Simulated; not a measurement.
Level of theory: DFT PBE, scalar-relativistic, plane waves, PAW. Settings: cutoff 420 eV, Γ-centred meshes spaced at most about 0.3 Å⁻¹, and about 0.25 Å⁻¹ or finer for metals (2π included), Gaussian smearing. No spin polarisation in the final relaxations.

These are static total energies at zero pressure. All come from trial cells, and lower structures may exist.

Task: Which of these relaxed structures of CsH6 is the lowest in energy?
1.

```
Cs H
1.0
     5.53361    0.00000    0.00000
    -2.76681    4.79225    0.00000
     0.00000    0.00000    9.17848
Cs H
1 6
Direct
  0.00000 0.00000 0.00000
  0.29138 0.92167 0.50000
  0.07833 0.36971 0.50000
  0.63029 0.70862 0.50000
  0.92167 0.29138 0.50000
  0.36971 0.07833 0.50000
  0.70862 0.63029 0.50000
```

2.

```
Cs H
1.0
     0.00000    3.81715    3.81715
     3.81715    0.00000    3.81715
     3.81715    3.81715    0.00000
Cs H
1 6
Direct
  0.00000 0.00000 0.00000
  0.62463 0.37537 0.37537
  0.37537 0.62463 0.62463
  0.37537 0.62463 0.37537
  0.62463 0.37537 0.62463
  0.37537 0.37537 0.62463
  0.62463 0.62463 0.37537
```

3.

```
Cs H
1.0
    -4.24502    4.24502    4.24502
     4.24502   -4.24502    4.24502
     4.24502    4.24502   -4.24502
Cs H
1 6
Direct
  0.00000 0.00000 0.00000
  0.54455 0.54455 0.00000
  0.45545 0.45545 0.00000
  0.54455 0.00000 0.54455
  0.45545 0.00000 0.45545
  0.00000 0.54455 0.54455
  0.00000 0.45545 0.45545
```

Result: 1. It has space group P-62m (No. 189); the next, 3, with space group Im-3m (No. 229), lies 68 meV/atom higher. Counting H atoms around Cs (those within 1.25 times the shortest such distance or 1.15 times the sum of covalent radii, 1.27 where that leaves under three; a plus sign parts nearer from farther groups; the shortest distance is added where it exceeds 1.18 times the sum of covalent radii), the lowest has Cs 12+12 from 5.0 Å and the next has Cs 6+6. The lowest and the next both hold H–H pairs as short as in free H₂ molecules.

No dispersion correction is applied, so the spacing and binding between layers, chains or molecules are poorly described (P-62m, Im-3m), and this can change margins and order among such cells. With hydrogen, zero-point motion can shift such differences by 10 meV/atom or more. A magnetic state wasn't ruled out in cells without spin, among them P-62m, Im-3m, Fm-3m. Cells relaxed within their symmetry can be saddle points. Some types were kept out of the candidates beforehand, so the set may lack a known form.

Time and hardware: 3 of the runs behind this (PBE cell relaxation; inputs of 7 atoms) took 26 to 89 s of wall time each, on one thread of Intel Xeon at 2.5 GHz (Skylake/Cascade Lake). Launch command: `dft run input.yaml --threads 1 --pin off --max-ram 2560MiB --backend cpu --events-out ev --progress --plain --runs-dir out`. The hosts were shared with other jobs. The program was a development build.
